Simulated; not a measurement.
## P, before and after

A trial structure of P was built thus: 4-connected net of one element (Pmma, No. 51). The dimensions are guesses.

start.xyz

```xyz
6
Lattice="3.5175 0.0000 0.0000 0.0000 5.4832 0.0000 0.0000 0.0000 5.1074" Properties=species:S:1:pos:R:3 pbc="T T T"
P     2.6381    1.6703    0.6109
P     0.8794    3.8129    4.4965
P     0.8794    1.6703    4.4965
P     2.6381    3.8129    0.6109
P     0.8794    0.0000    3.1611
P     2.6381    0.0000    1.9462
```

Level of theory: DFT PBE, scalar-relativistic, plane waves, PAW. Cutoff 420 eV, Gaussian smearing, Γ-centred meshes. Cell and atoms relax first on a coarse mesh and then on a finer one. In between, the cell is made exact in the group found at 0.06 Å. In metals the finer mesh still leaves noise of several meV/atom or more. The steps can't lower the symmetry of their start. No spin polarisation.

end.xyz

```xyz
1
Lattice="2.4445 0.0000 0.0000 0.0000 2.4445 0.0000 0.0000 0.0000 2.4445" Properties=species:S:1:pos:R:3 pbc="T T T"
P     0.0000    0.0000    0.0000
```

The symmetry goes from Pmma (No. 51) to Pm-3m (No. 221), and the primitive cell from 6 to 1 atom. The end has the simple cubic type. The volume per atom shrinks by 11.0 %, from 16.4 to 14.6 Å³. The shortest distance goes from 2.14 Å (P–P) to 2.44 Å (P–P). The energy falls by about 0.80 eV/atom (the start's value is from the coarse mesh). The end is written in a standard setting, so origin, axes and order of atoms can differ from the start's.

```
Volume per atom                             : 14.61 Å³
Density                                     : 3.52 g/cm³
Energy over the standard state              : +0.09 eV/atom
Gap on the 22×22×22 mesh of the 1-atom cell : 0 eV (a metal)
```

Energies count from the standard state of P at the same level. The references include black phosphorus. It lies above the standard state, so it could only be metastable.

The last run used Gaussian smearing of 0.10 eV. The reference form of P is held partly by dispersion forces, which this level lacks. A later test with randomly moved atoms ended 2 meV/atom higher, in P4/mmm at a loose tolerance, which is no clear verdict on its stability. In all, the 4 runs took 2 min on 1 thread of Arm Neoverse V2, on a shared host. Another cell of P relaxed alike, in R-3m, lies 46 meV/atom lower, so this cell isn't the stable form at this level.
